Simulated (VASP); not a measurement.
# VN in VASP: a series of runs

Runs on VN. Level: PBE. Tasks: relaxation of the atoms.

All numbers are computed with VASP 6.6.1; they aren't measurements. Logs are shortened: lines on timing, memory, paths and dates and some standing lists are left out, and cuts for length are marked.

### 1 The slab as given

The cell holds a slab with vacuum, 18 atoms: a = 2.912 Å, b = 2.912 Å, c = 30.476 Å, α = 90.00°, β = 90.00°, γ = 90.00°.

The cell was built by a generator and needn't be a form met in nature.

### 2 Relaxation of the atoms, PBE

Input file INCAR:

```
SYSTEM = VN
PREC = Accurate ; ENCUT = 520
EDIFF = 1E-6 ; ISMEAR = 1
SIGMA = 0.1 ; LREAL = .FALSE.
LASPH = .TRUE. ; NELM = 120
ALGO = Fast ; ISIF = 2
LWAVE = .FALSE. ; LCHARG = .FALSE.
LDIPOL = .TRUE. ; IDIPOL = 3
DIPOL = 0.5 0.5 0.500 ; GGA = PE
IBRION = 2 ; NSW = 90
EDIFFG = -0.01 ; KPAR = 4
```

Input file KPOINTS:

```
Automatic mesh
0
G
  13 13 1
  0 0 0
```

Input file POSCAR:

```
VN
1.0
    2.9124880100      0.0000000000      0.0000000000
    0.0000000000      2.9124880100      0.0000000000
    0.0000000000      0.0000000000     30.4755200000
V N
9 9
Direct
    0.0000000000      0.0000000000      0.2296925500
    0.5000000000      0.5000000000      0.2972694100
    0.0000000000      0.0000000000      0.3648462800
    0.5000000000      0.5000000000      0.4324231400
    0.0000000000      0.0000000000      0.5000000000
    0.5000000000      0.5000000000      0.5675768600
    0.0000000000      0.0000000000      0.6351537200
    0.5000000000      0.5000000000      0.7027305900
    0.0000000000      0.0000000000      0.7703074500
    0.5000000000      0.5000000000      0.2296925500
    0.0000000000      0.0000000000      0.2972694100
    0.5000000000      0.5000000000      0.3648462800
    0.0000000000      0.0000000000      0.4324231400
    0.5000000000      0.5000000000      0.5000000000
    0.0000000000      0.0000000000      0.5675768600
    0.5000000000      0.5000000000      0.6351537200
    0.0000000000      0.0000000000      0.7027305900
    0.5000000000      0.5000000000      0.7703074500
```

Potentials or basis: VASP PAW PBE potentials, release 64 (V_sv, N).

Run with:

```sh
cat potpaw_PBE.64/V_sv/POTCAR potpaw_PBE.64/N/POTCAR > POTCAR
mpirun -np 4 vasp_std > vasp.out
```

OUTCAR:

```text
SYSTEM = VN
   PREC = Accurate
   ENCUT = 520
   EDIFF = 1E-6
   ISMEAR = 1
   LREAL = .FALSE.
   LASPH = .TRUE.
   NELM = 120
   ISIF = 2
   GGA = PE
   IBRION = 2
   NSW = 90
   EDIFFG = -0.01

 ion  position               nearest neighbor table
   1  0.000  0.000  0.230-  11 2.06  10 2.06  10 2.06  10 2.06  10 2.06   2 2.91   2 2.91   2 2.91
                             2 2.91
   2  0.500  0.500  0.297-  10 2.06  11 2.06  11 2.06  11 2.06  11 2.06  12 2.06   1 2.91   1 2.91
                             1 2.91   1 2.91   3 2.91   3 2.91   3 2.91   3 2.91
   3  0.000  0.000  0.365-  13 2.06  12 2.06  12 2.06  12 2.06  12 2.06  11 2.06   4 2.91   4 2.91
                             4 2.91   4 2.91   2 2.91   2 2.91   2 2.91   2 2.91
   4  0.500  0.500  0.432-  12 2.06  14 2.06  13 2.06  13 2.06  13 2.06  13 2.06   3 2.91   3 2.91
                             3 2.91   3 2.91   5 2.91   5 2.91   5 2.91   5 2.91
   5  0.000  0.000  0.500-  13 2.06  15 2.06  14 2.06  14 2.06  14 2.06  14 2.06   6 2.91   6 2.91
                             4 2.91   6 2.91   4 2.91   4 2.91   6 2.91   4 2.91
   6  0.500  0.500  0.568-  16 2.06  14 2.06  15 2.06  15 2.06  15 2.06  15 2.06   7 2.91   7 2.91
                             7 2.91   7 2.91   5 2.91   5 2.91   5 2.91   5 2.91
   7  0.000  0.000  0.635-  15 2.06  16 2.06  16 2.06  16 2.06  16 2.06  17 2.06   6 2.91   6 2.91
                             6 2.91   6 2.91   8 2.91   8 2.91   8 2.91   8 2.91
   8  0.500  0.500  0.703-  18 2.06  17 2.06  17 2.06  17 2.06  17 2.06  16 2.06   9 2.91   9 2.91
                             9 2.91   9 2.91   7 2.91   7 2.91   7 2.91   7 2.91
   9  0.000  0.000  0.770-  17 2.06  18 2.06  18 2.06  18 2.06  18 2.06   8 2.91   8 2.91   8 2.91
                             8 2.91
  10  0.500  0.500  0.230-   2 2.06   1 2.06   1 2.06   1 2.06   1 2.06
  11  0.000  0.000  0.297-   1 2.06   2 2.06   2 2.06   2 2.06   2 2.06   3 2.06
  12  0.500  0.500  0.365-   4 2.06   3 2.06   3 2.06   3 2.06   3 2.06   2 2.06
  13  0.000  0.000  0.432-   3 2.06   5 2.06   4 2.06   4 2.06   4 2.06   4 2.06
  14  0.500  0.500  0.500-   4 2.06   6 2.06   5 2.06   5 2.06   5 2.06   5 2.06
  15  0.000  0.000  0.568-   7 2.06   5 2.06   6 2.06   6 2.06   6 2.06   6 2.06
  16  0.500  0.500  0.635-   6 2.06   7 2.06   7 2.06   7 2.06   7 2.06   8 2.06
  17  0.000  0.000  0.703-   9 2.06   8 2.06   8 2.06   8 2.06   8 2.06   7 2.06
  18  0.500  0.500  0.770-   8 2.06   9 2.06   9 2.06   9 2.06   9 2.06

  LATTYP: Found a simple tetragonal cell.
 ALAT       =     2.9124880100
 C/A-ratio  =    10.4637409306

  Lattice vectors:

 A1 = (   2.9124880100,   0.0000000000,   0.0000000000)
 A2 = (   0.0000000000,   2.9124880100,   0.0000000000)
 A3 = (   0.0000000000,   0.0000000000,  30.4755200000)

Analysis of symmetry for initial positions (statically):
=====================================================================
 Subroutine PRICEL returns:
[... 197 lines left out ...]

 number of electron     162.0000027 magnetization

 Free energy of the ion-electron system (eV)
  ---------------------------------------------------
  ext. energy  EPLUGINS =         0.00000000
  ---------------------------------------------------
  free energy    TOTEN  =      -172.27533972 eV

  energy without entropy =     -172.26856255  energy(sigma->0) =     -172.27308066

------------------------ aborting loop because EDIFF is reached ----------------------------------------

  FORCE on cell =-STRESS in cart. coord.  units (eV):
  Direction    XX          YY          ZZ          XY          YZ          ZX
  --------------------------------------------------------------------------------------
  -------------------------------------------------------------------------------------
  Total       -5.9735568     -5.9735568     -2.8762718      0.0000000     -0.0000000      0.0000000
  in kB      -37.0223654    -37.0223654    -17.8262949      0.0000000     -0.0000000      0.0000000
  external PRESSURE =     -30.6236752 kB  Pullay stress =       0.0000000 kB
[... 137 lines left out ...]
  FREE ENERGIE OF THE ION-ELECTRON SYSTEM (eV)
  ---------------------------------------------------
  free  energy   TOTEN  =      -172.8815305986 eV

  energy  without entropy=     -172.8817610830  energy(sigma->0) =     -172.88160743

 dipolmoment           0.000000      0.000000     -0.000000 electrons x Angstroem

[... ionic steps 4 to 11 ...]

--------------------------------------- Ionic step       12  -------------------------------------------

 number of electron     162.0000046 magnetization

------------------------ aborting loop because EDIFF is reached ----------------------------------------
[... 99 lines left out ...]
--------------------------------------- Ionic step       14  -------------------------------------------

 number of electron     162.0000048 magnetization

 dipolmoment           0.000000      0.000000      0.000000 electrons x Angstroem

 Free energy of the ion-electron system (eV)
  ---------------------------------------------------
  ext. energy  EPLUGINS =         0.00000000
  ---------------------------------------------------
  free energy    TOTEN  =      -173.00302159 eV

  energy without entropy =     -173.00663709  energy(sigma->0) =     -173.00422676

 E-fermi :   5.7294     XC(G=0):  -8.8528

 val. band max:        5.7264302714   @ k =   0.2308   0.2308   0.0000
 cond. band min:       5.7300938537   @ k =   0.0769   0.0000   0.0000
 fundamental gap:      0.0036635824
 Fermi energy:         5.7294033598

 k-point     1 :       0.0000    0.0000    0.0000
  band No.  band energies     occupation
      1     -59.7635      2.00000
      2     -59.7243      2.00000
      3     -59.7216      2.00000
      4     -59.6079      2.00000
      5     -59.6012      2.00000
      6     -59.5353      2.00000
[... 2293 lines left out ...]
     92       6.9376     -0.00000
     93       6.9380     -0.00000

 [... further k-points ...]

 [bands above 93 left out]

------------------------ aborting loop because EDIFF is reached ----------------------------------------

 vacuum level on the upper side and lower side of the slab       (xc-potential included)        -0.174        -0.174

  FORCE on cell =-STRESS in cart. coord.  units (eV):
  Direction    XX          YY          ZZ          XY          YZ          ZX
  --------------------------------------------------------------------------------------
  -------------------------------------------------------------------------------------
  Total       -6.8659526     -6.8659526      0.0626269      0.0000000      0.0000000     -0.0000000
  in kB      -42.5531746    -42.5531746      0.3881435      0.0000000      0.0000000     -0.0000000
  external PRESSURE =     -28.2394019 kB  Pullay stress =       0.0000000 kB
[... 33 lines left out ...]
  FREE ENERGIE OF THE ION-ELECTRON SYSTEM (eV)
  ---------------------------------------------------
  free  energy   TOTEN  =      -173.0030215922 eV

  energy  without entropy=     -173.0066370859  energy(sigma->0) =     -173.00422676

 reached required accuracy - stopping structural energy minimisation

 vacuum level on the upper side and lower side of the slab         9.466         9.466
```

It took 31 min on 4 MPI ranks of Intel Xeon 6975P-C (Granite Rapids), shared host; peak memory 0.73 GiB.

What came out:

```yaml
Free_energy: -173.0030 eV
Energy_gained_by_relaxing: 40.4 meV/atom
Ionic_steps: 14
Largest_force_after_relaxing: 0.010 eV/Å
Band_gap_on_the_k_mesh: none (metal or under the smearing width)
```

Forces on the atoms (eV/Å):
```
V    0.000  0.000 -0.006
V    0.000  0.000 -0.010
V    0.000  0.000  0.006
V    0.000  0.000  0.004
V    0.000  0.000  0.000
V    0.000  0.000 -0.004
V    0.000  0.000 -0.006
V    0.000  0.000  0.010
V    0.000  0.000  0.006
N    0.000  0.000 -0.004
N    0.000  0.000 -0.001
N    0.000  0.000 -0.001
N    0.000  0.000 -0.005
N    0.000  0.000  0.000
N    0.000  0.000  0.005
N    0.000  0.000  0.001
N    0.000  0.000  0.001
N    0.000  0.000  0.004
```

Step by step:
| step | energy change (eV) | largest force (eV/Å) | pressure (GPa) |
| --- | --- | --- | --- |
| 1 | 0.0000 | 2.4253 | -3.06 |
| 2 | -0.5956 | 0.5850 | -2.44 |
| 3 | -0.6062 | 0.7881 | -2.26 |
| 4 | -0.6743 | 0.3882 | -2.56 |
| 5 | -0.6902 | 0.2284 | -2.77 |
| 6 | -0.7071 | 0.2239 | -2.86 |
| 7 | -0.7142 | 0.2668 | -2.94 |
| 8 | -0.7241 | 0.1294 | -2.82 |
| 9 | -0.7259 | 0.0905 | -2.73 |
| 10 | -0.7271 | 0.0435 | -2.76 |
| 11 | -0.7275 | 0.0359 | -2.79 |
| 12 | -0.7276 | 0.0106 | -2.81 |
| 13 | -0.7276 | 0.0147 | -2.82 |
| 14 | -0.7277 | 0.0099 | -2.82 |

Final structure:
```
V N
1.0
     2.91249    0.00000    0.00000
     0.00000    2.91249    0.00000
     0.00000    0.00000   30.47552
V N
9 9
Direct
  0.00000 0.00000 0.23450
  0.50000 0.50000 0.29512
  0.00000 0.00000 0.36839
  0.50000 0.50000 0.43205
  0.00000 0.00000 0.50000
  0.50000 0.50000 0.56795
  0.00000 0.00000 0.63161
  0.50000 0.50000 0.70488
  0.00000 0.00000 0.76550
  0.50000 0.50000 0.22534
  0.00000 0.00000 0.29778
  0.50000 0.50000 0.36399
  0.00000 0.00000 0.43337
  0.50000 0.50000 0.50000
  0.00000 0.00000 0.56663
  0.50000 0.50000 0.63601
  0.00000 0.00000 0.70222
  0.50000 0.50000 0.77466
```

Levels at points of the mesh, in eV from the Fermi level:
| k point | band 78 | band 79 | band 80 | band 81 | band 82 | band 83 |
| --- | --- | --- | --- | --- | --- | --- |
| (0.00, 0.00, 0.00) | -2.15 | -1.81 | -1.56 | -1.49 | -1.44 | -1.44 |

Caveat: the run has no spin polarisation.

### 3 Relaxation of the atoms, PBE

Input file INCAR:

```
PREC = Accurate ; ENCUT = 520
EDIFF = 1E-6 ; ISMEAR = 1
SIGMA = 0.1 ; LREAL = False
LASPH = True ; NELM = 120
ALGO = Normal ; ISIF = 2
LWAVE = False ; LCHARG = False
LDIPOL = True ; IDIPOL = 3
DIPOL = 0.5 0.5 0.500 ; GGA = PE
IBRION = 2 ; NSW = 90
EDIFFG = -0.01 ; KPAR = 4
```

Input file KPOINTS:

```
Automatic mesh
0
Gamma
  13 13 1
```

POSCAR is that of step 2.

Potentials or basis: VASP PAW PBE potentials, release 64 (V_sv, N).

Run with:

```sh
cat potpaw_PBE.64/V_sv/POTCAR potpaw_PBE.64/N/POTCAR > POTCAR
mpirun -np 4 vasp_std > vasp.out
```

Wall time 47 min (4 MPI ranks of AMD EPYC 9R14 (Zen 4), shared host); peak memory 0.7 GiB.

Results (log left out):

```yaml
Free_energy: -173.0030 eV
Energy_gained_by_relaxing: 40.4 meV/atom
Ionic_steps: 14
Largest_force_after_relaxing: 0.009 eV/Å
Band_gap_on_the_k_mesh: none (metal or under the smearing width)
```

Forces on the atoms (eV/Å):
```
V    0.000  0.000 -0.006
V    0.000  0.000 -0.009
V    0.000  0.000  0.007
V    0.000  0.000  0.002
V    0.000  0.000  0.000
V    0.000  0.000 -0.002
V    0.000  0.000 -0.007
V    0.000  0.000  0.009
V    0.000  0.000  0.006
N    0.000  0.000 -0.004
N    0.000  0.000  0.000
N    0.000  0.000 -0.001
N    0.000  0.000 -0.005
N    0.000  0.000  0.000
N    0.000  0.000  0.005
N    0.000  0.000  0.001
N    0.000  0.000  0.000
N    0.000  0.000  0.004
```

Step by step:
| step | energy change (eV) | largest force (eV/Å) | pressure (GPa) |
| --- | --- | --- | --- |
| 1 | 0.0000 | 2.4251 | -3.07 |
| 2 | -0.5955 | 0.5856 | -2.44 |
| 3 | -0.6062 | 0.7884 | -2.26 |
| 4 | -0.6743 | 0.3889 | -2.56 |
| 5 | -0.6902 | 0.2279 | -2.77 |
| 6 | -0.7070 | 0.2255 | -2.86 |
| 7 | -0.7141 | 0.2708 | -2.94 |
| 8 | -0.7240 | 0.1300 | -2.81 |
| 9 | -0.7258 | 0.0900 | -2.73 |
| 10 | -0.7270 | 0.0436 | -2.77 |
| 11 | -0.7275 | 0.0367 | -2.79 |
| 12 | -0.7276 | 0.0123 | -2.81 |
| 13 | -0.7276 | 0.0168 | -2.82 |
| 14 | -0.7277 | 0.0093 | -2.82 |

Final structure:
```cif
data_structure
_symmetry_space_group_name_H-M 'P 1'
_symmetry_Int_Tables_number 1
_cell_length_a 2.9125
_cell_length_b 2.9125
_cell_length_c 30.4755
_cell_angle_alpha 90.000
_cell_angle_beta 90.000
_cell_angle_gamma 90.000
_cell_volume 258.51
loop_
_atom_site_label
_atom_site_type_symbol
_atom_site_fract_x
_atom_site_fract_y
_atom_site_fract_z
_atom_site_occupancy
V1 V 0.00000 0.00000 0.23450 1
V2 V 0.50000 0.50000 0.29513 1
V3 V 0.00000 0.00000 0.36837 1
V4 V 0.50000 0.50000 0.43206 1
V5 V 0.00000 0.00000 0.50000 1
V6 V 0.50000 0.50000 0.56794 1
V7 V 0.00000 0.00000 0.63163 1
V8 V 0.50000 0.50000 0.70487 1
V9 V 0.00000 0.00000 0.76550 1
N1 N 0.50000 0.50000 0.22535 1
N2 N 0.00000 0.00000 0.29778 1
N3 N 0.50000 0.50000 0.36399 1
N4 N 0.00000 0.00000 0.43337 1
N5 N 0.50000 0.50000 0.50000 1
N6 N 0.00000 0.00000 0.56663 1
N7 N 0.50000 0.50000 0.63601 1
N8 N 0.00000 0.00000 0.70222 1
N9 N 0.50000 0.50000 0.77465 1
```

Levels at points of the mesh, in eV from the Fermi level:
```tsv
k point	band 77	band 78	band 79	band 80	band 81	band 82	band 83	band 84
(0.00, 0.00, 0.00)	-2.24	-2.15	-1.81	-1.56	-1.49	-1.44	-1.44	-0.75
```

Caveat: the run has no spin polarisation. With open d or f shells a metallic result of PBE can be an artefact of self-interaction; +U or a hybrid may open a gap.
